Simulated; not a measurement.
BeS as a honeycomb monolayer, relaxed with r2SCAN. The sheet's in-plane cell has a = 3.449 Å, b = 3.449 Å (γ = 120.0°), and its outermost atoms lie 0.00 Å apart along the normal. Around Be lie 3 S at 1.99 Å; around S lie 3 Be at 1.99 Å.

4 runs of a plane-wave code on this cell differ in the functional (and in the settings that go with it). Levels are in eV from each run's valence top; v1 is the last filled band, c1 the first empty one.

Run A, mean stress -0.2 N/m (compression positive):
```tsv
point	v3	v1	c1	c2	c3
Γ	-2.27	-0.56	6.65	7.52	7.96
M	-4.96	-0.32	6.35	7.41	10.89
K	-4.17	0.00	6.54	9.93	11.54
```

Run B, mean stress -1.3 N/m (compression positive):
```tsv
point	v3	v1	c1	c2	c3
Γ	-2.13	-0.56	4.93	6.36	6.46
M	-4.53	-0.31	4.29	5.32	9.19
K	-3.91	0.00	4.43	7.90	9.34
```

Run C, mean stress +0.2 N/m (compression positive):
```tsv
point	v3	v1	c1	c2	c3
Γ	-2.07	-0.55	5.00	6.17	6.58
M	-4.51	-0.30	4.48	5.46	9.18
K	-3.85	0.00	4.61	8.09	9.45
```

Run D, mean stress -0.1 N/m (compression positive):
```tsv
point	v3	v1	c1	c2	c3
Γ	-2.18	-0.54	6.23	7.17	7.53
M	-4.80	-0.31	5.71	6.75	10.50
K	-4.05	0.00	5.92	9.29	10.96
```

Q: Match the runs to LDA, PBE, r2SCANh, PBE0.

A: A is PBE0, B is LDA, C is PBE, D is r2SCANh. In order of the gap: LDA 4.29, PBE 4.48, r2SCANh 5.71, PBE0 6.35 eV.

All values are calculated for a non-magnetic cell, which may be hypothetical.

The stress of a hybrid is loosely converged in these runs.

The meshes of the hybrids are coarse, so their gaps aren't converged to the digits shown.

Run times: 6 timed runs behind this (inputs of 2 atoms) took 2.2 to 54 s of wall time each (median 22 s), on 2 threads of AMD EPYC 7R13 (Zen 3), plus one NVIDIA H100 GPU for 4 of the runs. Of these: LDA single point, 2.2 s on 2 threads; r2SCANh single point, 54 s on one NVIDIA H100 GPU, with 2 threads. This isn't a like-for-like benchmark. The hosts were shared, so the times are rough. The program was a development build.
